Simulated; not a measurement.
A free-standing Janus 1T monolayer of PtSSe was relaxed with 5 functionals in a plane-wave code, cell and atoms free, the symmetry of the start kept (meshes: PBE 12×12×1, r2SCAN 12×12×1, PBEsol 12×12×1, LDA 12×12×1, HSE06 6×6×1). Spin-unpolarised throughout. Whether this structure exists isn't addressed.

The LDA result:
```yaml
crystal:
  lattice:
    - [3.59046, 0.00000, 0.00000]
    - [-1.79523, 3.10943, 0.00000]
    - [0.00000, 0.00000, 29.87351]
  atoms:
    - { symbol: Pt, position: [0.00000, 0.00000, 0.30278] }
    - { symbol: S, position: [0.33333, 0.66667, 0.34251] }
    - { symbol: Se, position: [0.66667, 0.33333, 0.25852] }
```
The sheet repeats along a and b alone.

In-plane lattice: a = 3.590 Å, b = 3.590 Å, γ = 120.0°; thickness between the outer nuclei 2.51 Å. Pt is surrounded by 3 S at 2.39 Å and 3 Se at 2.46 Å; S is surrounded by 3 Pt at 2.39 Å; Se is surrounded by 3 Pt at 2.46 Å.

Question: What lattice does HSE06 give?

Answer: a = 3.609 Å; the area differs by +1.1 % from LDA's. Pt is surrounded by 3 S at 2.41 Å and 3 Se at 2.47 Å; S is surrounded by 3 Pt at 2.41 Å; Se is surrounded by 3 Pt at 2.47 Å.

Question: What lattice does PBE give?

Answer: a = 3.660 Å; the area differs by +3.9 % from LDA's. Pt has 3 S at 2.43 Å and 3 Se at 2.50 Å; S has 3 Pt at 2.43 Å; Se has 3 Pt at 2.50 Å.

Question: Held at the r2SCAN cell, what mean stress do LDA and PBE find, and does its sign point to their own minimum?

Answer: Yes. LDA -2.40 N/m, and its relaxed area is -1.6 % from r2SCAN's; PBE +1.59 N/m, and its relaxed area is +2.3 % from r2SCAN's. Compression counts positive, so a positive stress asks for a larger cell.

Time and hardware: 7 timed runs behind this (inputs of 3 atoms) took 7 s to 2.2 min of wall time each (median 11 s), on 2 threads of AMD EPYC 7R13 (Zen 3), plus one NVIDIA H100 GPU for 5 of the runs. For example: r2SCAN relaxation, 7 s on one NVIDIA H100 GPU, with 2 threads; HSE06 relaxation, 2.2 min on one NVIDIA H100 GPU, with 2 threads. The times give a sense of scale, and aren't a controlled comparison. The hosts were shared, and the program was a development build.
